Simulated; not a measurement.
A crystal relaxed with r2SCAN in a PAW code has space group Cm (No. 8) and a = 9.687 Å, b = 2.717 Å, c = 5.327 Å, β = 99.7°.

| atom | site | x | y | z |
| --- | --- | --- | --- | --- |
| Xx | 2a | 0.0505 | 0.0000 | 0.8309 |
| Xx | 2a | 0.2359 | 0.5000 | 0.0578 |
| N | 2a | 0.1996 | 0.0000 | 0.8969 |
| N | 2a | 0.3933 | 0.5000 | 0.2081 |
| Xx | 2a | 0.4794 | 0.0000 | 0.1568 |
| Y | 2a | 0.2798 | 0.0000 | 0.4995 |
| N | 2a | 0.1334 | 0.5000 | 0.2684 |
| N | 2a | 0.4782 | 0.0000 | 0.8316 |

With r2SCAN the valence top lies at M₂ and the conduction bottom at A, 0.49 eV higher; the smallest vertical gap, at A, is 0.51 eV. The lowest empty level at Y₂ lies only 20 meV higher, so the place of the conduction bottom isn't settled. The HSE06 gap is indirect, 1.31 eV (M₂ to A), below the direct gap of 1.32 eV at A. Least and direct gap differ so little that the kind isn't settled. The lowest empty level at Y₂ lies only 11 meV higher, so the place of the conduction bottom isn't settled. PBE gives an indirect gap of 0.14 eV, from M₂ to A; the least direct gap is 0.18 eV at A. Meshes: r2SCAN 10×10×6, HSE06 6×6×4, PBE 10×10×6.

**Question.** Which element is Xx?
A. Al
B. Tl
C. In
D. B

**Answer.** D. Xx is B: an ordered 8-atom cell of YB3N4 on the wurtzite lattice (Cm) (no longer in that coordination). B has 3 N at 1.43–1.53 Å; B has 4 N at 1.60–1.62 Å; N has 3 B at 1.43–1.61 Å and 1 Y at 2.38 Å; N has 3 B at 1.60–1.64 Å and 2 Y at 2.46 Å; B has 4 N at 1.51–1.73 Å; Y has 6 N at 2.19–2.46 Å; N has 2 B at 1.51–1.62 Å and 2 Y at 2.19 Å; N has 3 B at 1.53–1.73 Å and 1 Y at 2.38 Å.

Simulation only: spin-unpolarised, and no claim that this is the phase found in nature.

The meshes of the hybrids are coarse, so their gaps aren't converged to the digits shown.

Wall-clock times with 8 atoms in the input: PBE band structure, 11 s; r2SCAN single point, 21 s; r2SCAN relaxation, 53 s; HSE06 single point, 2 min; PBE relaxation, 2 min. They ran on 4 threads of Arm Neoverse V2. Launch command: `dft run input.yaml --threads 4 --pin off --max-ram 6451MiB --backend cpu --events-out ev --progress --plain --runs-dir out`. The times give a sense of scale, and aren't a controlled comparison. The hosts were shared, so the times are rough. The program was a development build.
